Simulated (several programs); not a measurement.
BaBrI (Janus 1T monolayer) from semi-empirical methods to plane-wave DFT

BaBrI (Janus 1T monolayer), relaxed with r2SCAN in the unnamed code, was computed with several methods. The sheet's in-plane cell has a = 5.050 Å, b = 5.050 Å (γ = 120.0°), and its outermost atoms lie 3.31 Å apart along the normal. Ba has 3 Br at 3.26 Å and 3 I at 3.46 Å; Br has 3 Ba at 3.26 Å; I has 3 Ba at 3.46 Å. The calculation is spin-unpolarised, and the structure need not be a phase that has been made.

```
Ba Br I
1.0
     5.05041    0.00000    0.00000
    -2.52521    4.37378    0.00000
     0.00000    0.00000   31.88089
Ba Br I
1 1 1
Cartesian
  0.0000 0.0000 9.1342
  0.0000 2.9159 10.5893
  2.5252 1.4579 7.2765
```
Two periodic directions, a and b.

Gaps and times are for a single point on this cell. Times are rough, from shared hosts (Arm Neoverse V1; Arm Neoverse V2), and each method has its own mesh and cell size. PM6 (MOPAC), PM7 (MOPAC), GFN1-xTB (tblite), GFN2-xTB (tblite) treat a cluster of cells at its zone centre, which samples few k points: where these miss a band edge, the gap comes out too large for that reason alone. Gaps from k meshes are read at a limited set of points (mesh, symmetry points, PBE's band edges), so each method's own least gap may be somewhat smaller. xTB and the PM methods were fitted mostly to molecules, and can miss a solid's gap by electronvolts. Minimal bases can be far off for gaps. Times of the plane-wave rungs are withheld (a dash), since they come from other jobs, hosts and meshes; the meshes of hybrids and Hartree-Fock don't converge their gaps to the digits shown. GLLB-SC's gap includes the derivative discontinuity. d marks a direct gap, i an indirect one (no mark: not told apart), a dash a value that wasn't computed or didn't pass its checks.

```csv
method,kind,gap (eV),atoms computed,processor time
PM7 (MOPAC),semi-empirical,8.90,cluster,–
PM6 (MOPAC),semi-empirical,4.31,cluster,–
GFN2-xTB (tblite),tight binding,5.81,cluster,–
GFN1-xTB (tblite),tight binding,3.43,cluster,–
"light PBE (260 eV, its own mesh)",light plane-wave,4.53 i,3,4.4 s
PBE/single zeta (GPAW),small basis,4.51 i,3,–
PBE,semilocal,4.53 i,3,–
LDA,semilocal,4.35 i,3,–
r2SCAN,semilocal,5.01 i,3,–
PBE+SOC,semilocal,4.23 i,3,–
GLLB-SC (GPAW),model potential,7.95,3,–
PBE0,hybrid,6.30 i,3,–
HSE06,hybrid,5.56 i,3,–
r2SCAN0,hybrid,6.57 i,3,–
```

Against HSE06 (5.56 eV) the nearest gap at the points sampled is that of GFN2-xTB (tblite) (+0.25 eV) and the farthest that of PM7 (MOPAC) (+3.34 eV). HSE06 is only a yardstick of convenience: for gaps this wide it usually falls short of measured ones, so a larger value can be the better one.

Only the rows marked +SOC include spin-orbit coupling.
